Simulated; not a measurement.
System: CeB₂C₂ (parent space group No. 127, strained and rattled), 10 atoms in the cell.

```xyz
10
Lattice="-0.0151 0.0173 3.8502 5.4525 -0.0221 -0.0213 -0.0221 5.3802 0.0244" Properties=species:S:1:pos:R:3 pbc="T T T"
Ce    4.1058    1.6748    3.0176
Ce    1.2495    4.4512    3.0389
B     4.7294    5.0728    1.0972
B     0.5660    2.3499    1.1021
B     3.2370    3.6354    1.1391
B     2.0639    0.9649    1.1252
C     4.9624    3.4119    1.0512
C     0.4653    0.7607    1.0833
C     2.1698    2.4383    1.1252
C     3.1781    5.1976    1.0595
```

Method: PBE, plane waves, PAW datasets (generated soft set 1) (development build).

Cutoff 420 eV; k-mesh 3×2×2 Γ-centred; Fermi–Dirac smearing of 0.15 eV; no spin polarisation; no spin–orbit coupling.

As given, the pressure is -2.67 GPa.

```csv
atom,Fx (eV/Å),Fy (eV/Å),Fz (eV/Å)
Ce1,-0.711,-0.020,-0.046
Ce2,0.342,-0.760,0.038
B3,1.508,-0.724,-0.188
B4,0.442,0.373,0.115
B5,0.525,-2.002,-0.463
B6,1.004,-3.263,-0.225
C7,-1.747,1.328,0.318
C8,-1.085,-0.243,0.129
C9,1.248,4.159,-0.053
C10,-1.526,1.153,0.375
```

(1) The cell is scaled to 98 % of its volume at fixed fractional coordinates. What happens?

Answers

(1) The pressure goes up by 3.61 GPa to 0.94 GPa, a clamped-ion bulk modulus of about 179 GPa at this volume, and the free energy changes by -1.3 meV/atom.

| atom | Fx (eV/Å) | Fy (eV/Å) | Fz (eV/Å) |
| --- | --- | --- | --- |
| Ce1 | -0.747 | -0.029 | -0.052 |
| Ce2 | 0.367 | -0.808 | 0.036 |
| B3 | 1.547 | -0.775 | -0.184 |
| B4 | 0.483 | 0.366 | 0.123 |
| B5 | 0.576 | -2.069 | -0.459 |
| B6 | 1.036 | -3.428 | -0.221 |
| C7 | -1.812 | 1.376 | 0.314 |
| C8 | -1.148 | -0.312 | 0.128 |
| C9 | 1.358 | 4.396 | -0.052 |
| C10 | -1.660 | 1.282 | 0.367 |

The stress includes the program's correction for the finite plane-wave basis.

The k-mesh is coarse, so these values belong to this mesh and can lie far from the converged ones. The open f shell is treated without spin here, so this is a model state and not the ground state.
